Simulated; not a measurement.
**Settings compared: MnO2**

The command:

```bash
dft run input.yaml --threads 1 --pin off --max-ram 2560MiB --backend cpu --events-out ev --progress --plain --runs-dir out
```

Input:

```yaml
crystal:
  lattice:
    - [4.46179569, 0.0, 0.0]
    - [0.0, 4.46179569, 0.0]
    - [0.0, 0.0, 2.93296888]
  atoms:
    - { symbol: Mn, position: [0.0, 0.0, 0.0], spin: -2.5 }
    - { symbol: Mn, position: [0.5, 0.5, 0.5], spin: 2.5 }
    - { symbol: O, position: [0.304, 0.304, 0.0] }
    - { symbol: O, position: [0.696, 0.696, 0.0] }
    - { symbol: O, position: [0.804, 0.196, 0.5] }
    - { symbol: O, position: [0.196, 0.804, 0.5] }
kpoints:
  mp_grid: { grid: [4, 4, 6], shift: [0, 0, 0] }
magnetization:
  spin_polarized: true
scf:
  occupations: { method: fermi_dirac }
hamiltonian:
  pseudopotentials: { kind: paw }
  xc: pbe
  hubbard:
    projectors: all-electron-ortho-atomic
    sites: [{ species: Mn, l: d, u_eff: 2.52 }]
basis:
  ecutwfc: 420
output:
  forces: true
  stress: true
  eigenvalues: true
```

Origin of the cell: a known structure type with other elements, at an estimated volume, so it need not be a known compound.

The smearing width isn't typed, so it takes its default of 0.1 eV.

Output of this run (shortened):

```
SCF iter   1: F=—  HF=-10065.988043 eV  Δρ=1.64e-1  dr2=6.20e1  dr2_m=1.45e-1  M=0.000 μB ∫|m|=4.465 μB  defer=1
SCF iter   2: F=—  HF=-10064.271161 eV  Δρ=1.04e-1  dr2=1.46e1  dr2_m=1.24e0  M=0.000 μB ∫|m|=6.047 μB
SCF iter   3: F=—  HF=-10063.143298 eV  Δρ=4.71e-2  dr2=3.51e0  dr2_m=2.85e-2  M=0.000 μB ∫|m|=6.232 μB  defer=6
SCF iter   4: F=—  HF=-10063.787710 eV  Δρ=3.91e-2  dr2=3.05e0  dr2_m=2.67e-2  M=0.000 μB ∫|m|=6.129 μB  defer=8
SCF iter   5: F=—  HF=-10063.773655 eV  Δρ=1.49e-2  dr2=4.36e-1  dr2_m=4.87e-3  M=-0.000 μB ∫|m|=6.233 μB  defer=8
[… 6 lines left out …]
SCF iter  12: F=—  HF=-10064.055941 eV  Δρ=1.62e-4  dr2=4.07e-5  dr2_m=2.29e-6  M=0.000 μB ∫|m|=6.190 μB  defer=12
SCF iter  13: F=—  HF=-10064.055938 eV  Δρ=6.98e-5  dr2=6.13e-6  dr2_m=5.85e-7  M=0.000 μB ∫|m|=6.189 μB  defer=12
SCF iter  14: F=—  HF=-10064.055937 eV  Δρ=1.41e-5  dr2=1.41e-7  dr2_m=2.43e-8  M=-0.000 μB ∫|m|=6.189 μB  defer=12
SCF iter  15: F=-10064.055937 eV  HF=-10064.055937 eV  Δρ=5.79e-6  dr2=5.06e-8  dr2_m=1.67e-9  M=0.000 μB ∫|m|=6.189 μB
SCF iter  16: F=-10064.055937 eV  HF=-10064.055937 eV  Δρ=2.39e-6  dr2=1.00e-8  dr2_m=2.83e-10  M=0.000 μB ∫|m|=6.189 μB
SCF 1 converged in 16 iterations: F = -10064.055937 eV  dr2 = 1.00e-8
SCF converged after 16 iterations
an eigenvalue changed by more than its tolerance at an iteration that met the thresholds in force, so the SCF went on 1 time: the last check found none over its tolerance
Magnetization: 0.0000 μB (27.0000 up, 27.0000 down)
Absolute magnetization: 6.2062 μB (∫|ρ↑−ρ↓|, with the PAW one-centre terms)
Spin contamination: 3.0227 ħ² per cell (⟨S²⟩ above its minimum at these occupations)
Per-site moments (μB) at R_I (Å): [(-2.531602, 0.791265), (2.531603, 0.791265), (0.014287, 0.791265), (0.014287, 0.791265), (-0.014286, 0.791265), (-0.014286, 0.791265)]
Free energy (F): -10064.055937 eV
Harris-Foulkes:  -10064.055937 eV  (|F-HF|=7.48e-9)
Internal energy: -10064.045428 eV  (E = F + TS)
E sigma→0 (E₀):  -10064.050683 eV
Entropy (-TS):   -0.010509 eV (-1.751 meV/atom)
Fermi energy:    9.924894 eV
--- Per-component energies (eV) ---
  E_band       = -632.507727
  E_kinetic    = 1292.855363
  E_local      = -5563.024701  (includes V_loc(G=0)·N_el)
  E_nonlocal   = 664.974732
  E_hartree    = 2179.966327
  E_xc         = -519.444880
  E_vxc        = -663.630702  (∫ρ·V_xc dr)
  E_hubbard    = 3.360719  (on-site DFT+U / exact-exchange correction)
  E_vhub       = -5.921146  (the Hubbard potential's part of the band-sum identity)
  E_paw        = -3220.467704  (= ΣΔE_a)
  E_vpaw       = -717.699205  (= ΣTr[D̂ρ^β])
  E_aug_tail   = 0.009811  (compensation charges beyond the density's cutoff)
  E_ewald      = -4902.275095
[… 6 lines left out …]
  atom   3  O      0.220668     0.220668     0.000000
  atom   4  O     -0.220668    -0.220668     0.000000
  atom   5  O      0.220674    -0.220674     0.000000
  atom   6  O     -0.220674     0.220674     0.000000
  max |Σ_I F_I| component: 5.55e-17 eV/Å
--- Stress (GPa, compression-positive) ---
       -4.502346       0.000157       0.000000
        0.000157      -4.502346       0.000000
        0.000000       0.000000      -6.555611
  P = ⅓ Tr σ = -5.1868 GPa (-51.868 kbar)
Occupation matrices written to <dir>
```

The same input was run again with these changes:

1. `scf.convergence.dr2_threshold` default → 1.0e-11
2. `hamiltonian.dispersion` default → d3bj
3. `scf.mixing.preconditioner` default → kerker_dos
4. `scf.n_extra_bands` default → 0; `scf.occupations` { method: fermi_dirac } → { method: fermi_dirac, width: 0.3 }; `scf.max_iter` default → 60

| run | end | SCF iterations | P (GPa) | max force component (eV/Å) | moment (μB) | ΔE(σ→0) (meV/atom) |
| --- | --- | --- | --- | --- | --- | --- |
| base | converged | 16 | -5.19 | 0.221 | 0.00 | 0 |
| 1 | converged | 19 | -5.19 | 0.221 | 0.00 | 0.00 |
| 2 | converged | 16 | -7.79 | 0.219 | 0.00 | – |
| 3 | converged | 14 | -5.19 | 0.221 | 0.00 | 0.00 |
| 4 | input refused | 0 | – | – | – | – |

Energies are compared only where functional, datasets, charge and starting cell are the same.

Caveats of the base run: one start, so the magnetic state may not be the lowest; the k mesh is coarse if the cell is a metal.

The base run took 11 s of wall time on 1 CPU thread(s) of a shared host, from the program's own first density.
